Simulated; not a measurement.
# PtRh: the effect of dispersion

PtRh:

```
Rh Pt
1.0
     0.00000    2.43486    2.43486
     2.43486    0.00000    2.43486
     2.43486    2.43486    0.00000
Rh Pt
1 1
Direct
  0.50000 0.50000 0.50000
  0.00000 0.00000 0.00000
```

The cell was built by a generator and needn't be a form met in nature.

Alike in all runs:

| Item | Value |
| --- | --- |
| Program | unnamed code |
| Task | relaxation of cell and atoms |
| Functional | PBE |
| Potentials or basis | built-in PAW |
| Cutoff | 420 eV (not typed: the program's choice for these potentials) |
| k mesh | 9 × 9 × 9 |
| Occupations | fermi-dirac, width 0.05 eV |
| Spin | no spin polarisation |

Each run relaxes the cell or the atoms first.

Q: One run gave: relaxed volume 17.26 Å³/atom. Which dispersion did it use?
A. D3(BJ)
B. D4
C. none

A: C.

```csv
dispersion,relaxed volume (Å³/atom)
none,17.26
D3(BJ),16.75
D4,16.74
```

Caveats: the volume moved by over 15 %; the plane-wave basis is chosen anew once the cell has moved, so the energies of steps on either side of that aren't comparable; pairwise dispersion overbinds metals, which lowers pressure and volume (some runs).

Wall-clock times with 2 atoms in the input: PBE+D3(BJ) cell relaxation, 3.4 s; PBE+D4 cell relaxation, 4 s; PBE cell relaxation, 5.5 s. They ran on 2 threads of Arm Neoverse V2. This isn't a like-for-like benchmark. The hosts were shared, so the times are rough. The program was a development build.
